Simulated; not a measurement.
These are results of an electronic-structure code, DFT PBE, scalar-relativistic, plane waves, PAW, and for the lanthanide a 4f-in-core norm-conserving potential, not measurements. Settings: cutoff 660 eV, Γ-centred meshes spaced at most about 0.3 Å⁻¹, and about 0.25 Å⁻¹ or finer for metals (2π included), Gaussian smearing. No spin polarisation.

All energies are static (0 K, no zero-point motion).

Task: Order these relaxed structures of Pr₄Hg by energy, lowest first, with the energy over the lowest of them.
A. Space group Cmmm (No. 65), orthorhombic, a = 8.455 Å, b = 11.578 Å, c = 3.788 Å. Pr on a site of symmetry m2m is surrounded by 1 Hg at 3.11 Å, 6 Pr at 3.71–3.79 Å and 6 Pr at 4.25–4.41 Å; Pr on a site of symmetry 2mm has 2 Hg at 3.13 Å, 1 Pr at 3.46 Å, 6 Pr at 3.71–3.79 Å and 4 Pr at 4.41 Å; Hg has 6 Pr at 3.11–3.13 Å and 2 Hg at 3.79 Å.
B. Space group Cmmm (No. 65), orthorhombic, a = 9.615 Å, b = 10.599 Å, c = 3.637 Å. Around Pr on a site of symmetry m2m lie 2 Hg at 3.16 Å, 6 Pr at 3.64–3.70 Å and 4 Pr at 4.41 Å; around Pr on a site of symmetry 2mm lie 1 Hg at 3.09 Å, 7 Pr at 3.44–3.70 Å and 4 Pr at 4.41 Å; Hg has 6 Pr at 3.09–3.16 Å and 2 Hg at 3.64 Å.
C. Space group P-3m1 (No. 164), trigonal, a = 3.767 Å, c = 13.985 Å. Pr on its first site has 3 Hg at 3.30 Å and 9 Pr at 3.68–3.77 Å; Pr on its second site has 12 Pr at 3.68–3.77 Å; around Hg lie 6 Pr at 3.30 Å and 6 Hg at 3.77 Å.

Result: C (0 meV/atom), A (148 meV/atom), B (181 meV/atom). Counting all near atoms (those within 1.25 times the shortest distance at each site; a plus sign parts nearer from farther groups; a slash parts the counts of unlike sites): C has Pr 12/3+9, Hg 6+6; A has Pr 1+6/2+7, Hg 6+2; B has Pr 1+7/2+6, Hg 6+2. All come from invented guesses.

These runs have no spin–orbit coupling, which can matter for Hg. Cells relaxed within their symmetry can be saddle points. Some candidate types were left out of the draw beforehand, so a known form may be missing.

The lanthanide is trivalent by construction, without f bands, f moments or other valences.
